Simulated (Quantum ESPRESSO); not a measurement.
# TePd (P-6m2) in Quantum ESPRESSO: a series of runs, part 2 of 3

Quantum ESPRESSO 7.5. The steps go on from the part before.

### 3 Projected density of states, LDA+U, collinear spin, ferromagnetic start

Input file pw.in:

```
&CONTROL
  calculation = 'scf'
  prefix = 'pwscf'
  outdir = './tmp'
  pseudo_dir = './pseudo'
  tprnfor = .true.
  disk_io = 'low'
/
&SYSTEM
  ibrav = 0
  nat = 2
  ntyp = 2
  ecutwfc = 45
  ecutrho = 360
  nbnd = 21
  occupations = 'smearing'
  smearing = 'gaussian'
  degauss = 0.00367493
  nspin = 2
  starting_magnetization(1) = 0.125
  starting_magnetization(2) = 0
  tot_magnetization = 2
  nosym = .true.
  starting_ns_eigenvalue(1,1,1) = 1
  starting_ns_eigenvalue(2,1,1) = 1
  starting_ns_eigenvalue(3,1,1) = 1
  starting_ns_eigenvalue(4,1,1) = 1
  starting_ns_eigenvalue(5,1,1) = 1
  starting_ns_eigenvalue(1,2,1) = 0
  starting_ns_eigenvalue(2,2,1) = 0
  starting_ns_eigenvalue(3,2,1) = 1
  starting_ns_eigenvalue(4,2,1) = 1
  starting_ns_eigenvalue(5,2,1) = 1
/
&ELECTRONS
  conv_thr = 8d-08
  electron_maxstep = 120
  mixing_beta = 0.3
  mixing_ndim = 12
  mixing_fixed_ns = 5
/
ATOMIC_SPECIES
Pd   106.4200 pd_lda_v1.4.uspp.F.UPF
Te   127.6000 te_lda_v1.uspp.F.UPF
CELL_PARAMETERS angstrom
   4.0347723400    0.0000000000    0.0000000000
  -2.0173861700    3.4942153400    0.0000000000
   0.0000000000    0.0000000000    3.9377379000
ATOMIC_POSITIONS crystal
Pd     0.0000000000    0.0000000000    0.0000000000
Te     0.6666666667    0.3333333333    0.5000000000
K_POINTS automatic
3 3 2 0 0 0
HUBBARD {atomic}
U Pd-4d 1.0
```

Input file nscf.in:

```
&CONTROL
  calculation = 'nscf'
  prefix = 'pwscf'
  outdir = './tmp'
  pseudo_dir = './pseudo'
  disk_io = 'low'
/
&SYSTEM
  ibrav = 0
  nat = 2
  ntyp = 2
  ecutwfc = 45
  ecutrho = 360
  nbnd = 21
  occupations = 'tetrahedra_opt'
  nspin = 2
  starting_magnetization(1) = 0.125
  starting_magnetization(2) = 0
  nosym = .true.
  starting_ns_eigenvalue(1,1,1) = 1
  starting_ns_eigenvalue(2,1,1) = 1
  starting_ns_eigenvalue(3,1,1) = 1
  starting_ns_eigenvalue(4,1,1) = 1
  starting_ns_eigenvalue(5,1,1) = 1
  starting_ns_eigenvalue(1,2,1) = 0
  starting_ns_eigenvalue(2,2,1) = 0
  starting_ns_eigenvalue(3,2,1) = 1
  starting_ns_eigenvalue(4,2,1) = 1
  starting_ns_eigenvalue(5,2,1) = 1
/
&ELECTRONS
  conv_thr = 1d-08
  electron_maxstep = 120
  mixing_beta = 0.3
  mixing_ndim = 12
  mixing_fixed_ns = 5
/
ATOMIC_SPECIES
Pd   106.4200 pd_lda_v1.4.uspp.F.UPF
Te   127.6000 te_lda_v1.uspp.F.UPF
CELL_PARAMETERS angstrom
   4.0347723400    0.0000000000    0.0000000000
  -2.0173861700    3.4942153400    0.0000000000
   0.0000000000    0.0000000000    3.9377379000
ATOMIC_POSITIONS crystal
Pd     0.0000000000    0.0000000000    0.0000000000
Te     0.6666666667    0.3333333333    0.5000000000
K_POINTS automatic
5 5 3 0 0 0
HUBBARD {atomic}
U Pd-4d 1.0
```

Input file projwfc.in:

```
&PROJWFC
  prefix = 'pwscf'
  outdir = './tmp'
  filpdos = 'p'
  Emin = -15
  Emax = 10
  DeltaE = 0.05
/
```

Potentials or basis: GBRV 1.5 LDA.

Command:

```
$ OMP_NUM_THREADS=1 pw.x -in pw.in > pw.out
$ OMP_NUM_THREADS=1 pw.x -in nscf.in > nscf.out
$ OMP_NUM_THREADS=1 projwfc.x -in projwfc.in > projwfc.out
```

It took 68 s on 1 thread of Arm Neoverse V1, shared host; peak memory 0.19 GiB.

Results (log left out):

- Free energy: -3063.6638 eV
- Net moment: 2.00 μB per cell
- Absolute moment: 2.00 μB per cell
- Site moments: Pd +0.75; Te +0.82 μB
- Valence electrons inside the program's atomic spheres: Pd 14.87; Te 3.85
- Loewdin charges: Pd -0.97; Te +1.00 e

Eigenvalues of the final occupation matrices:
| site | spin | trace | eigenvalues |
| --- | --- | --- | --- |
| Pd 1 4d | 1 | 4.96 | 0.99 0.99 0.99 0.99 0.99 |
| Pd 1 4d | 2 | 4.49 | 0.83 0.83 0.92 0.92 0.98 |

Caveat: the k mesh is coarse (spacing up to 0.80 Å⁻¹), so the values aren't converged; the total moment is fixed, so each spin has its own Fermi level; the U is typed as a test and isn't derived for this compound. The state reached can hang on the start; a lower one may exist.

### 4 Single point, LDA+U, collinear spin, ferromagnetic start

Edit pw.in of step 3 so:

```diff
@@ -6,3 +6,3 @@
   tprnfor = .true.
-  disk_io = 'low'
+  disk_io = 'nowf'
 /
@@ -21,3 +21,2 @@
   starting_magnetization(2) = 0
-  tot_magnetization = 2
   nosym = .true.
@@ -39,3 +38,3 @@
   mixing_ndim = 12
-  mixing_fixed_ns = 5
+  mixing_fixed_ns = 12
 /
```

Potentials or basis: GBRV 1.5 LDA.

Command:

```
$ OMP_NUM_THREADS=1 pw.x -in pw.in > pw.out
```

pw.out:

```text
This program is part of the open-source Quantum ESPRESSO suite
     for quantum simulation of materials; please cite
[... 6 lines left out ...]
     --------------------
     sticks:   dense  smooth     PW     G-vecs:    dense   smooth      PW
     Sum        1429     721    211                43161    15295    2567

     Using Slab Decomposition

     bravais-lattice index     =            0
     lattice parameter (alat)  =       7.6246  a.u.
     unit-cell volume          =     374.6382 (a.u.)^3
     number of atoms/cell      =            2
     number of atomic types    =            2
     number of electrons       =        22.00
     number of Kohn-Sham states=           21
     kinetic-energy cutoff     =      45.0000  Ry
     charge density cutoff     =     360.0000  Ry
     scf convergence threshold =      8.0E-08
     mixing beta               =       0.3000
     number of iterations used =           12  plain     mixing
     Exchange-correlation= SLA  PZ   NOGX NOGC
                           (   1   1   0   0   0   0   0)
     Hubbard projectors: atomic
     Hubbard parameters of DFT+U (Dudarev formulation) in eV:
     U(Pd-4d) =  1.0000

     Internal variables: lda_plus_u =T, lda_plus_u_kind = 0

     Internal variables: orbital_resolved =F, hub_pot_fix =F, apply_U = F

     celldm(1)=   7.624615  celldm(2)=   0.000000  celldm(3)=   0.000000
     celldm(4)=   0.000000  celldm(5)=   0.000000  celldm(6)=   0.000000

     crystal axes: (cart. coord. in units of alat)
               a(1) = (   1.000000   0.000000   0.000000 )
               a(2) = (  -0.500000   0.866025   0.000000 )
               a(3) = (   0.000000   0.000000   0.975950 )

     reciprocal axes: (cart. coord. in units 2 pi/alat)
               b(1) = (  1.000000  0.577350 -0.000000 )
               b(2) = (  0.000000  1.154701  0.000000 )
               b(3) = (  0.000000 -0.000000  1.024642 )

     PseudoPot. # 1 for Pd read from file:
     pd_lda_v1.4.uspp.F.UPF
     Pseudo is Ultrasoft + core correction, Zval = 16.0
     Generated by new atomic code, or converted to UPF format
     Using radial grid of  887 points,  6 beta functions with:
                l(1) =   0
                l(2) =   0
                l(3) =   1
                l(4) =   1
                l(5) =   2
                l(6) =   2
     Q(r) pseudized with  8 coefficients,  rinner =    1.130   1.130   1.130
                                                       1.130   1.130

     PseudoPot. # 2 for Te read from file:
     te_lda_v1.uspp.F.UPF
     Pseudo is Ultrasoft + core correction, Zval =  6.0
     Generated by new atomic code, or converted to UPF format
     Using radial grid of  891 points,  5 beta functions with:
                l(1) =   0
                l(2) =   0
                l(3) =   1
                l(4) =   1
                l(5) =   2
     Q(r) pseudized with  6 coefficients,  rinner =    1.800   1.800   1.800
                                                       1.800   1.800

     atomic species   valence    mass     pseudopotential
     Pd               16.00   106.42000     Pd( 1.00)
     Te                6.00   127.60000     Te( 1.00)

     Starting magnetic structure
     atomic species   magnetization
     Pd              0.125
     Te              0.000

     No symmetry found

   Cartesian axes

     site n.     atom                  positions (alat units)
         1        Pd     tau(   1) = (   0.0000000   0.0000000   0.0000000  )
         2        Te     tau(   2) = (   0.5000000   0.2886751   0.4879752  )

     number of k points=    10  Gaussian smearing, width (Ry)=  0.0037
                       cart. coord. in units 2pi/alat
        k(    1) = (   0.0000000   0.0000000   0.0000000), wk =   0.0555556
        k(    2) = (   0.0000000   0.0000000  -0.5123211), wk =   0.0555556
        k(    3) = (   0.0000000   0.3849002   0.0000000), wk =   0.1111111
        k(    4) = (   0.0000000   0.3849002  -0.5123211), wk =   0.1111111
        k(    5) = (   0.3333333   0.1924501   0.0000000), wk =   0.1111111
        k(    6) = (   0.3333333   0.1924501  -0.5123211), wk =   0.1111111
[... 98 lines left out ...]
       0.630  0.000 -0.000 -0.000  0.000
       0.000  0.649 -0.000 -0.000  0.000
      -0.000 -0.000  0.649 -0.000 -0.000
      -0.000 -0.000 -0.000  0.711  0.000
       0.000  0.000 -0.000  0.000  0.711

     Number of occupied Hubbard levels =    7.8341

     WARNING!!! Modifying starting ns matrices according to input values

     =================== HUBBARD OCCUPATIONS ===================
     ------------------------ ATOM    1 ------------------------
     Tr[ns(  1)] (up, down, total) =   5.00000  3.00000  8.00000
     Atomic magnetic moment for atom   1 =   2.00000
     SPIN  1
     eigenvalues:
       1.000  1.000  1.000  1.000  1.000
     eigenvectors (columns):
       0.129  0.768 -0.221  0.000  0.587
       0.649 -0.000 -0.654  0.000 -0.389
       0.273 -0.631 -0.151  0.000  0.710
      -0.698 -0.106 -0.708  0.000  0.024
      -0.000  0.000  0.000  1.000  0.000
     occupation matrix ns (before diag.):
       1.000  0.000  0.000  0.000  0.000
       0.000  1.000  0.000  0.000 -0.000
[... 112 lines left out ...]
     total magnetization       =     0.22 Bohr mag/cell
     absolute magnetization    =     0.24 Bohr mag/cell

     iteration #  8     ecut=    45.00 Ry     beta= 0.30
     Davidson diagonalization with overlap
     c_bands:  1 eigenvalues not converged
     c_bands:  1 eigenvalues not converged
     ethr =  6.15E-07,  avg # of iterations =  3.8

     RESET ns to initial values (iter <= mixing_fixed_ns)

     negative rho (up, down):  3.593E-02 3.569E-02
[... 25 lines left out ...]
     RESET ns to initial values (iter <= mixing_fixed_ns)

     negative rho (up, down):  3.593E-02 3.568E-02

     Magnetic moment per site  (integrated on atomic sphere of radius R)
     atom   1 (R=0.312)  charge= 14.8885  magn=  0.1631
     atom   2 (R=0.312)  charge=  3.8050  magn=  0.0422

     End of self-consistent calculation

     =================== HUBBARD OCCUPATIONS ===================
     ------------------------ ATOM    1 ------------------------
     Tr[ns(  1)] (up, down, total) =   5.00000  3.00000  8.00000
     Atomic magnetic moment for atom   1 =   2.00000
     SPIN  1
     eigenvalues:
       1.000  1.000  1.000  1.000  1.000
     eigenvectors (columns):
       0.129  0.768 -0.221  0.000  0.587
       0.649 -0.000 -0.654  0.000 -0.389
       0.273 -0.631 -0.151  0.000  0.710
      -0.698 -0.106 -0.708  0.000  0.024
      -0.000  0.000  0.000  1.000  0.000
     occupation matrix ns (before diag.):
       1.000  0.000  0.000  0.000  0.000
       0.000  1.000  0.000  0.000 -0.000
[... 6 lines left out ...]
     eigenvectors (columns):
       0.470  0.883  0.001  0.001 -0.000
      -0.875  0.466  0.102  0.070 -0.033
      -0.112  0.061 -0.789 -0.545  0.253
      -0.000  0.000  0.606 -0.726  0.324
      -0.000 -0.000  0.007  0.413  0.911
     occupation matrix ns (before diag.):
       0.000  0.000 -0.001 -0.000  0.000
       0.000  0.016 -0.127 -0.000  0.000
      -0.001 -0.127  0.984 -0.000  0.000
      -0.000 -0.000 -0.000  1.000  0.000
       0.000  0.000  0.000  0.000  1.000

     Number of occupied Hubbard levels =    8.0000

 ------ SPIN UP ------------

          k = 0.0000 0.0000 0.0000 (  1893 PWs)   bands (ev):

   -41.6778 -41.5328 -41.4164  -4.3248   4.7230   4.7409   4.7612   5.3450
     5.4529   6.4777   8.3833   8.3924   9.1049  13.7817  14.3697  14.3860
    17.9511  19.4031  20.8020  20.8100  22.5688
[... 39 lines left out ...]
   -41.6801 -41.5344 -41.4181  -2.9865   3.2988   3.4697   4.8073   5.4997
     5.7882   5.8387   6.9407   8.0044   8.8808  10.2488  16.0325  16.8516
    19.5684  20.4705  22.1878  22.6661  24.0969

          k = 0.3333-0.1925 0.0000 (  1904 PWs)   bands (ev):

   -41.6776 -41.5342 -41.4175  -3.7165   3.2957   4.5271   4.9907   5.2323
     5.3499   6.1509   7.0886   8.1767  10.7244  13.3308  15.5865  15.5923
    17.4013  19.4999  20.4421  20.7636  21.2866

          k = 0.3333-0.1925-0.5123 (  1904 PWs)   bands (ev):

   -41.6802 -41.5340 -41.4172  -3.2291   3.1135   4.0920   4.3166   5.4413
     5.6598   5.9565   6.5555   8.7397   9.9821  13.0923  13.9875  15.3283
    18.1162  19.9019  21.8203  23.2635  23.6704

 ------ SPIN DOWN ----------

          k = 0.0000 0.0000 0.0000 (  1893 PWs)   bands (ev):

   -41.5146 -41.3890 -41.3356  -4.2896   4.7966   4.7987   5.5511   5.8413
     6.4983   6.5232   8.4265   8.4270   9.1397  13.8363  14.3987  14.4092
    17.9822  19.4471  20.8373  20.8438  22.5848
[... 39 lines left out ...]
   -41.5168 -41.3907 -41.3373  -2.8861   3.5155   3.6682   4.8283   5.5702
     6.4388   6.8187   7.0104   8.3236   8.9120  10.2672  16.0593  16.8833
    19.5964  20.5064  22.2143  22.6881  24.1175

          k = 0.3333-0.1925 0.0000 (  1904 PWs)   bands (ev):

   -41.5143 -41.3905 -41.3366  -3.6807   3.4374   4.9574   5.2904   5.5764
     6.0054   6.6027   7.1297   8.4026  10.7555  13.3702  15.6136  15.6335
    17.4233  19.5293  20.4566  20.8069  21.3248

          k = 0.3333-0.1925-0.5123 (  1904 PWs)   bands (ev):

   -41.5169 -41.3902 -41.3364  -3.1374   3.1932   4.2528   4.7978   5.6152
     5.7330   6.8507   7.0598   8.8955  10.0180  13.1294  14.0091  15.3592
    18.1504  19.9311  21.8469  23.2952  23.6955

     the Fermi energy is     8.1646 ev

!    total energy              =    -225.20357040 Ry
     estimated scf accuracy    <       0.00000005 Ry
     smearing contrib. (-TS)   =      -0.00030364 Ry
     internal energy E=F+TS    =    -225.20326676 Ry

     The total energy is F=E-TS. E is the sum of the following terms:
     one-electron contribution =    -111.88206850 Ry
     hartree contribution      =      66.73703227 Ry
     xc contribution           =     -45.34391540 Ry
     ewald contribution        =    -134.71431513 Ry
     Hubbard energy            =       0.00000000 Ry

     total magnetization       =     0.22 Bohr mag/cell
     absolute magnetization    =     0.24 Bohr mag/cell

     convergence has been achieved in  10 iterations

     negative rho (up, down):  3.593E-02 3.568E-02

     Forces acting on atoms (cartesian axes, Ry/au):

     atom    1 type  1   force =     0.00058730    0.00246828    0.00000141
     atom    2 type  2   force =    -0.00058730   -0.00246828   -0.00000141

     Total force =     0.003588     Total SCF correction =     0.000052

=------------------------------------------------------------------------------=
   JOB DONE.
=------------------------------------------------------------------------------=
```

Run time: 19 s. Hardware: 1 thread of Arm Neoverse V1, shared host; peak memory 0.19 GiB.

The run converged, but runs of this kind are known to go wrong with this program or these potentials, so none of its numbers is taken as a property of the crystal.

Caveat: the k mesh is coarse (spacing up to 0.80 Å⁻¹), so the values aren't converged; the U is typed as a test and isn't derived for this compound.

(Continued in part 3 of 3.)
